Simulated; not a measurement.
All numbers below come from an electronic-structure code, DFT PBE, scalar-relativistic, plane waves, PAW. All cells share a 420 eV cutoff and Γ-centred k meshes spaced at most about 0.3 Å⁻¹ (about 0.25 or finer for metals, 2π included). Spin is collinear in cells that carry moments; the others ran without spin or lost their moments.

These are static total energies at zero pressure.

Question: Which of these relaxed structures of Sc4Te is the lowest in energy?
A.
(parallel moments up to 0.4 μB)
```
Sc Te
1.0
     6.03018    0.00000    0.00000
    -3.01509    5.22229    0.00000
     0.00000    0.00000    5.32934
Sc Te
4 1
Direct
  0.00000 0.00000 0.50000
  0.50000 0.00000 0.00000
  0.00000 0.50000 0.00000
  0.50000 0.50000 0.00000
  0.00000 0.00000 0.00000
```

B.
(parallel moments up to 0.4 μB)
```
Sc Te
1.0
     6.87033    0.00000    0.00000
     0.00000    6.87033    0.00000
     0.00000    0.00000    2.99896
Sc Te
4 1
Cartesian
  5.4881 3.4352 1.4995
  1.3823 3.4352 1.4995
  3.4352 5.4881 1.4995
  3.4352 1.3823 1.4995
  0.0000 0.0000 0.0000
```

C.
(no moments)
```
Sc Te
1.0
     5.19204    0.00000    0.00000
     0.00000    5.19204    0.00000
     0.00000    0.00000    5.19204
Sc Te
4 1
Cartesian
  0.0000 2.5960 2.5960
  2.5960 0.0000 2.5960
  2.5960 2.5960 0.0000
  2.5960 2.5960 2.5960
  0.0000 0.0000 0.0000
```

Answer: A. The next of these, C, lies 159 meV/atom higher. Forms: A P6/mmm; C Pm-3m; B P4/mmm. Counting Sc atoms around Te (those within 1.25 times the shortest such distance or 1.15 times the sum of covalent radii; a plus sign parts nearer from farther groups; the shortest distance is added where it exceeds 1.18 times the sum of covalent radii): A has Te 2+6; C has Te 12+8 from 3.7 Å; B has Te 16 from 4.0 Å. B holds Te–Te chains (shortest 3.00 Å) (bonds between like non-metal atoms; other contacts aren't counted). All come from invented guesses. The lowest form computed isn't among them: it has space group Pm-3m (No. 221), 30.1 Å³/atom and lies 0.31 eV/atom below the best shown. Even the lowest of the cells shown lies +0.43 eV/atom against the elements.

Spin–orbit coupling, which can matter for Te, is left out. Another magnetic order may lie lower. Cells relaxed within their symmetry can be saddle points. Some candidate types were left out of the draw beforehand, so a known form may be missing.
